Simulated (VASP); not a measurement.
# Si2Ni in VASP: relaxation of the atoms with PBE

Aim: the relaxation of the atoms of Si2Ni with PBE.

Program: VASP 6.6.1. These are calculated values, not measurements. Logs are shortened: lines on timing, memory, paths and dates and some standing lists are left out, and cuts for length are marked.

**1. The structure**

The cell holds a slab with vacuum, 6 atoms: a = 3.867 Å, b = 3.867 Å, c = 29.625 Å, α = 90.00°, β = 90.00°, γ = 120.00°.

The cell was built by a generator and needn't be a form met in nature.

**2. Relaxation of the atoms, PBE**

Input file INCAR:

```
SYSTEM = Si2Ni
PREC = Accurate
ENCUT = 520
EDIFF = 1E-7
ISMEAR = 1
SIGMA = 0.1
LREAL = .FALSE.
LASPH = .TRUE.
NELM = 120
ALGO = Normal
ISIF = 2
LWAVE = .FALSE.
LCHARG = .FALSE.
LDIPOL = .TRUE.
IDIPOL = 3
DIPOL = 0.5 0.5 0.500
GGA = PE
IBRION = 2
NSW = 90
EDIFFG = -0.02
KPAR = 2
```

Input file KPOINTS:

```
regular mesh
0
G
  10 10 1
  0 0 0
```

Input file POSCAR:

```
Si2Ni
1.0
    3.8668983000      0.0000000000      0.0000000000
   -1.9334491000      3.3488322000      0.0000000000
    0.0000000000      0.0000000000     29.6252887400
Si Ni
4 2
Direct
    0.3333340000      0.6666660000      0.4212820000
    0.6666670000      0.3333330000      0.4737629400
    0.0000000000      1.0000000000      0.5262404700
    0.3333340000      0.6666660000      0.5787180000
    0.0000000000      1.0000000000      0.4475207700
    0.6666670000      0.3333330000      0.5524758200
```

Potentials or basis: VASP PAW PBE potentials, release 64 (Si, Ni).

Started as:

```
$ cat potpaw_PBE.64/Si/POTCAR potpaw_PBE.64/Ni/POTCAR > POTCAR
$ mpirun -np 2 vasp_std > vasp.out
```

OUTCAR:

```text
SYSTEM = Si2Ni
   PREC = Accurate
   ENCUT = 520
   EDIFF = 1E-7
   ISMEAR = 1
   LREAL = .FALSE.
   LASPH = .TRUE.
   NELM = 120
   ISIF = 2
   GGA = PE
   IBRION = 2
   NSW = 90
   EDIFFG = -0.02

 ion  position               nearest neighbor table
   1  0.333  0.667  0.421-   5 2.36   5 2.36   5 2.36   2 2.72   2 2.72   2 2.72
   2  0.667  0.333  0.474-   6 2.33   5 2.36   5 2.36   5 2.36   3 2.72   3 2.72   3 2.72   1 2.72
                             1 2.72   1 2.72
   3  0.000  0.000  0.526-   5 2.33   6 2.36   6 2.36   6 2.36   2 2.72   4 2.72   4 2.72   2 2.72
                             2 2.72   4 2.72
   4  0.333  0.667  0.579-   6 2.36   6 2.36   6 2.36   3 2.72   3 2.72   3 2.72
   5  0.000  0.000  0.448-   3 2.33   1 2.36   1 2.36   1 2.36   2 2.36   2 2.36   2 2.36
   6  0.667  0.333  0.552-   2 2.33   3 2.36   3 2.36   3 2.36   4 2.36   4 2.36   4 2.36

  LATTYP: Found a hexagonal cell.
 ALAT       =     3.8668983000
 C/A-ratio  =     7.6612536565

  Lattice vectors:

 A1 = (   3.8668983000,   0.0000000000,   0.0000000000)
 A2 = (  -1.9334491000,   3.3488322000,   0.0000000000)
 A3 = (   0.0000000000,   0.0000000000,  29.6252887400)

Analysis of symmetry for initial positions (statically):
=====================================================================
 Subroutine PRICEL returns:
 Original cell was already a primitive cell.

 Routine SETGRP: Setting up the symmetry group for a
 hexagonal supercell.

 Subroutine GETGRP returns: Found 12 space group operations
 (whereof  6 operations were pure point group operations)
 out of a pool of 24 trial point group operations.

The static configuration has the point symmetry C_3v.
 The point group associated with its full space group is D_3d.

Analysis of symmetry for dynamics (positions and initial velocities):
=====================================================================
 Subroutine PRICEL returns:
 Original cell was already a primitive cell.

 Routine SETGRP: Setting up the symmetry group for a
 hexagonal supercell.

 Subroutine GETGRP returns: Found 12 space group operations
 (whereof  6 operations were pure point group operations)
 out of a pool of 24 trial point group operations.

The dynamic configuration has the point symmetry C_3v.
 The point group associated with its full space group is D_3d.

 Subroutine INISYM returns: Found 12 space group operations
 (whereof  6 operations are pure point group operations),
 and found     1 'primitive' translations

----------------------------------------------------------------------------------------

                                     Primitive cell

  volume of cell :     383.6354

  direct lattice vectors                    reciprocal lattice vectors
     3.866898300  0.000000000  0.000000000     0.258605198  0.149305775  0.000000000
    -1.933449100  3.348832200  0.000000000     0.000000000  0.298611558  0.000000000
     0.000000000  0.000000000 29.625288740     0.000000000  0.000000000  0.033754945

  length of vectors
     3.866898300  3.866898308 29.625288740     0.298611558  0.298611558  0.033754945

  position of ions in fractional coordinates (direct lattice)
     0.333334000  0.666666000  0.421282000
     0.666667000  0.333333000  0.473762940
     0.000000000  0.000000000  0.526240470
     0.333334000  0.666666000  0.578718000
     0.000000000  0.000000000  0.447520770
     0.666667000  0.333333000  0.552475820

  ion indices of the primitive-cell ions
   primitive index   ion index
                 1           1
                 2           2
                 3           3
                 4           4
                 5           5
                 6           6

----------------------------------------------------------------------------------------

 KPOINTS: regular mesh

Automatic generation of k-mesh.
 Grid dimensions read from file:
 generate k-points for:   10   10    1

 Generating k-lattice:

  Cartesian coordinates                     Fractional coordinates (reciprocal lattice)
     0.025860520  0.014930578  0.000000000     0.100000000  0.000000000  0.000000000
     0.000000000  0.029861156  0.000000000     0.000000000  0.100000000  0.000000000
     0.000000000  0.000000000  0.033754945     0.000000000  0.000000000  1.000000000

  Length of vectors
     0.029861156  0.029861156  0.033754945

  Shift w.r.t. Gamma in fractional coordinates (k-lattice)
     0.000000000  0.000000000  0.000000000

 Subroutine IBZKPT returns following result:
 ===========================================

 Found     14 irreducible k-points:

 Following reciprocal coordinates:
            Coordinates               Weight
  0.000000  0.000000  0.000000      1.000000
  0.100000 -0.000000  0.000000      6.000000
  0.200000 -0.000000  0.000000      6.000000
  0.300000 -0.000000  0.000000      6.000000
  0.400000 -0.000000  0.000000      6.000000
  0.500000  0.000000  0.000000      3.000000
  0.100000  0.100000  0.000000      6.000000
  0.200000  0.100000  0.000000     12.000000
  0.300000  0.100000  0.000000     12.000000
  0.400000  0.100000  0.000000     12.000000
  0.200000  0.200000  0.000000      6.000000
  0.300000  0.200000  0.000000     12.000000
  0.400000  0.200000  0.000000      6.000000
  0.300000  0.300000  0.000000      6.000000
   k-points           NKPTS =     14   k-points in BZ     NKDIM =     14   number of bands    NBANDS=     22
   number of dos      NEDOS =    301   number of ions     NIONS =      6
   total plane-waves  NPLWV = 201600
   dimension x,y,z NGX =    30 NGY =   30 NGZ =  224
   dimension x,y,z NGXF=    60 NGYF=   60 NGZF=  448
   ions per type =               4   2
   NGX,Y,Z   is equivalent  to a cutoff of  12.90, 12.90, 12.57 a.u.
   NGXF,Y,Z  is equivalent  to a cutoff of  25.80, 25.80, 25.14 a.u.
 SYSTEM =  Si2Ni
   PREC   = accura    normal or accurate (medium, high low for compatibility)
   ISTART =      0    job   : 0-new  1-cont  2-samecut
   ICHARG =      2    charge: 1-file 2-atom 10-const
   ISPIN  =      1    spin polarized calculation?
   LNONCOLLINEAR =      F non collinear calculations
   LSORBIT =      F    spin-orbit coupling
   LASPH  =      T    aspherical Exc in radial PAW
   ENCUT  =  520.0 eV  38.22 Ry    6.18 a.u.   7.19  7.19 55.08*2*pi/ulx,y,z
   NELM   =    120;   NELMIN=  2; NELMDL= -5     # of ELM steps
   EDIFF  = 0.1E-06   stopping-criterion for ELM
   LREAL  =      F    real-space projection
   EDIFFG = -.2E-01   stopping-criterion for IOM
   NSW    =     90    number of steps for IOM
   IBRION =      2    ionic relax: 0-MD 1-quasi-New 2-CG
   NFREE  =      1    steps in history (QN), initial steepest desc. (CG)
   ISIF   =      2    stress and relaxation
   ISYM   =      2    0-nonsym 1-usesym 2-fastsym
   POTIM  = 0.5000    time-step for ionic-motion
   TEBEG  =    0.0;   TEEND  =   0.0 temperature during run
   PSTRESS=    0.0 pullay stress
   NELECT =      36.0000    total number of electrons
   NUPDOWN=      -1.0000    fix difference up-down
   EMIN   =  10.00;   EMAX   =-10.00  energy-range for DOS
   EFERMI =   0.00;   METHOD = LEGACY
   ISMEAR =     1;   SIGMA  =   0.10  broadening in eV -4-tet -1-fermi 0-gaus
   EFERMI_NEDOS =   21; number of points for ismear=-14 and -15
   IALGO  =     38    algorithm
   IMIX   =      4    mixing-type and parameters
     AMIX     =   0.40;   BMIX     =  1.00
     AMIX_MAG =   1.60;   BMIX_MAG =  1.00
  volume/ion in A,a.u.               =      63.94       431.48
  Fermi-wavevector in a.u.,A,eV,Ry     =   0.743937  1.405837  7.530037  0.553442
  Thomas-Fermi vector in A             =   1.839170
   LORBIT       =      0    0 simple, 1 ext, 2 COOP (PROOUT), +10 PAW based schemes
   GGA     = PE    functional components
   LHFCALC =     F    Hartree Fock is set to
   AEXX    =    0.0000 exact exchange contribution
   IVDW    =     0    specifies the selected vdW correction
   LEPSILON=     F    determine dielectric tensor
   LRPA    =     F    only Hartree local field effects (RPA)
 conjugate gradient relaxation of ions
 non-spin polarized calculation
 Methfessel and Paxton  Order N= 1 SIGMA  =   0.10
  energy-cutoff  :      520.00
  volume of cell :      383.64
 maximum number of plane-waves:     10373
 NGX is ok and might be reduce to    30
   NGX = 15   NGY = 15   NGZ =111

 dipolmoment           0.000000      0.000000      0.000003 electrons x Angstroem

--------------------------------------- Ionic step        1  -------------------------------------------

 number of electron      36.0000016 magnetization

 Free energy of the ion-electron system (eV)
  ---------------------------------------------------
  ext. energy  EPLUGINS =         0.00000000
  ---------------------------------------------------
  free energy    TOTEN  =       -32.95479438 eV

  energy without entropy =      -32.95071123  energy(sigma->0) =      -32.95343333

------------------------ aborting loop because EDIFF is reached ----------------------------------------

  FORCE on cell =-STRESS in cart. coord.  units (eV):
  Direction    XX          YY          ZZ          XY          YZ          ZX
  --------------------------------------------------------------------------------------
  -------------------------------------------------------------------------------------
  Total       -3.8386193     -3.8386194     -1.6520988     -0.0000001      0.0000000      0.0000000
  in kB      -16.0312319    -16.0312323     -6.8996629     -0.0000002      0.0000000      0.0000000
  external PRESSURE =     -12.9873757 kB  Pullay stress =       0.0000000 kB
[... 307 lines left out ...]
--------------------------------------- Ionic step        9  -------------------------------------------

 number of electron      35.9999982 magnetization

 dipolmoment           0.000000      0.000000     -0.000034 electrons x Angstroem

 Free energy of the ion-electron system (eV)
  ---------------------------------------------------
  ext. energy  EPLUGINS =         0.00000000
  ---------------------------------------------------
  free energy    TOTEN  =       -33.05281457 eV

  energy without entropy =      -33.04805089  energy(sigma->0) =      -33.05122668

 E-fermi :  -1.5081     XC(G=0):  -3.0113

 val. band max:       -1.5250994860   @ k =   0.2000  -0.0000   0.0000
 cond. band min:      -1.4750558533   @ k =   0.4000   0.1000   0.0000
 fundamental gap:      0.0500436327
 Fermi energy:        -1.5081092939

 k-point     1 :       0.0000    0.0000    0.0000
  band No.  band energies     occupation
      1     -14.3738      2.00000
      2     -12.5649      2.00000
      3      -8.8097      2.00000
      4      -6.2150      2.00000
      5      -6.2150      2.00000
      6      -6.0374      2.00000
[... 339 lines left out ...]
     21       1.2877      0.00000
     22       1.9142      0.00000

------------------------ aborting loop because EDIFF is reached ----------------------------------------

 vacuum level on the upper side and lower side of the slab       (xc-potential included)        -0.125        -0.125

  FORCE on cell =-STRESS in cart. coord.  units (eV):
  Direction    XX          YY          ZZ          XY          YZ          ZX
  --------------------------------------------------------------------------------------
  -------------------------------------------------------------------------------------
  Total       -1.9458708     -1.9458708      0.0153166     -0.0000000     -0.0000000      0.0000000
  in kB       -8.1265432     -8.1265434      0.0639666     -0.0000001     -0.0000000      0.0000000
  external PRESSURE =      -5.3963734 kB  Pullay stress =       0.0000000 kB
[... 21 lines left out ...]
  FREE ENERGIE OF THE ION-ELECTRON SYSTEM (eV)
  ---------------------------------------------------
  free  energy   TOTEN  =       -33.0528145698 eV

  energy  without entropy=      -33.0480508948  energy(sigma->0) =      -33.05122668

 reached required accuracy - stopping structural energy minimisation

 vacuum level on the upper side and lower side of the slab         2.919         2.920
```

Wall time 6.8 min (2 MPI ranks of Intel Xeon 6975P-C (Granite Rapids), shared host); peak memory 0.55 GiB.

Results:

| Property | Result |
| --- | --- |
| Free energy | -33.0528 eV |
| Energy gained by relaxing | 16.3 meV/atom |
| Ionic steps | 9 |
| Largest force after relaxing | 0.019 eV/Å |
| Band gap on the k mesh | none (metal or under the smearing width) |

Forces on the atoms (eV/Å):
```
Si   0.000  0.000  0.014
Si   0.000  0.000 -0.019
Si   0.000  0.000  0.019
Si   0.000  0.000 -0.014
Ni   0.000  0.000 -0.013
Ni   0.000  0.000  0.013
```

The path:
| step | energy change (eV) | largest force (eV/Å) | pressure (GPa) |
| --- | --- | --- | --- |
| 1 | 0.0000 | 0.5452 | -1.30 |
| 2 | -0.0443 | 0.4041 | -1.19 |
| 3 | -0.0775 | 0.2439 | -0.99 |
| 4 | -0.0787 | 0.2746 | -0.93 |
| 5 | -0.0896 | 0.1377 | -0.80 |
| 6 | -0.0954 | 0.0740 | -0.61 |
| 7 | -0.0954 | 0.0721 | -0.61 |
| 8 | -0.0973 | 0.0440 | -0.57 |
| 9 | -0.0980 | 0.0189 | -0.54 |

Final structure:
```xyz
6
Lattice="3.8669 0.0000 0.0000 -1.9334 3.3488 0.0000 0.0000 0.0000 29.6253" Properties=species:S:1:pos:R:3 pbc="T T T"
Si    0.0000    2.2326   12.6107
Si    1.9335    1.1163   13.9807
Si    0.0000    0.0000   15.6446
Si    0.0000    2.2326   17.0146
Ni    0.0000    0.0000   13.2913
Ni    1.9335    1.1163   16.3339
```

Levels at points of the mesh, in eV from the Fermi level:
| k point | band 16 | band 17 | band 18 | band 19 | band 20 | band 21 |
| --- | --- | --- | --- | --- | --- | --- |
| (0.00, 0.00, 0.00) | -0.05 | 1.19 | 1.24 | 1.47 | 1.47 | 1.79 |
| (0.50, 0.00, 0.00) | -2.01 | -1.87 | -1.40 | -0.03 | 0.54 | 1.57 |
